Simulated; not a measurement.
Polymorphs of LuTa₂

All numbers below come from DFT PBE, scalar-relativistic, plane waves, PAW. Settings: cutoff 420 eV, Γ-centred meshes spaced at most about 0.3 Å⁻¹, and about 0.25 Å⁻¹ or finer for metals (2π included), Gaussian smearing. No spin polarisation.

Formation energies are uncorrected and refer to the elements' standard structures at the same level.

All energies are static (0 K, no zero-point motion). The comparison covers the computed candidates alone. Spin–orbit coupling, which can matter for Ta, is left out.

Invented guesses were relaxed alike, and ends that match in structure were merged. ΔE counts from the first row. Coordination counts all near atoms (those within 1.25 times the shortest distance at each site; a plus sign parts nearer from farther groups; a slash parts the counts of unlike sites). The ends were matched against large subsets of the Crystallography Open Database and the Materials Project, so a missing match doesn't prove that a structure is unreported.

```csv
#,reached from,type and space group,atoms,Å³/atom,coordination,ΔE (meV/atom),gap on mesh (eV),in databases
1,HfFe2 type (Fd-3m),"cubic Laves (C15), Fd-3m (No. 227)",6,21.8,"Lu 16, Ta 6+6",0,0.00,no match
2,Ti2Ga type (P6_3/mmc),"Ni2In, P6_3/mmc (No. 194)",6,20.6,"Lu 11, Ta 11/14",253,0.00,no match
3,SmTe2 type (P4/nmm),P4/nmm (No. 129),6,23.5,"Lu 9+4, Ta 4+4/9",423,0.00,no match
4,random cell,P6/mmm (No. 191),3,21.7,"Lu 8, Ta 8",518,0.00,no match
```

The lowest: Space group Fd-3m (No. 227), cubic, a = 8.053 Å. Lu is surrounded by 12 Ta at 3.34 Å and 4 Lu at 3.49 Å; Ta has 6 Ta at 2.85 Å and 6 Lu at 3.34 Å. Its energy over the elements is +0.24 eV/atom. A positive value: parting into the elements would lower its energy. An observed structure of this formula, if there is one, may be missing.

```cif
data_structure
_symmetry_space_group_name_H-M 'P 1'
_symmetry_Int_Tables_number 1
_cell_length_a 5.6940
_cell_length_b 5.6940
_cell_length_c 5.6940
_cell_angle_alpha 60.000
_cell_angle_beta 60.000
_cell_angle_gamma 60.000
_cell_volume 130.54
loop_
_atom_site_label
_atom_site_type_symbol
_atom_site_fract_x
_atom_site_fract_y
_atom_site_fract_z
_atom_site_occupancy
Lu1 Lu 0.00000 0.00000 0.00000 1
Lu2 Lu 0.25000 0.25000 0.25000 1
Ta1 Ta 0.62500 0.62500 0.62500 1
Ta2 Ta 0.12500 0.62500 0.62500 1
Ta3 Ta 0.62500 0.12500 0.62500 1
Ta4 Ta 0.62500 0.62500 0.12500 1
```

The second: Space group P6_3/mmc (No. 194), hexagonal, a = 4.930 Å, c = 5.859 Å. Around Lu lie 5 Ta at 2.85–2.93 Å, 6 Ta at 3.20 Å and 6 Lu at 4.08 Å; Ta on a site of symmetry -6m2 is surrounded by 5 Lu at 2.85–2.93 Å and 6 Ta at 3.20 Å; Ta on a site of symmetry -3m is surrounded by 2 Ta at 2.93 Å, 6 Lu at 3.20 Å and 6 Ta at 3.20 Å. Counting all near atoms, the first has Lu 16, Ta 6+6 and the second has Lu 11, Ta 11/14. Cells relaxed within their symmetry can be saddle points. Some types were kept out of the candidates beforehand, so the set may lack a known form.
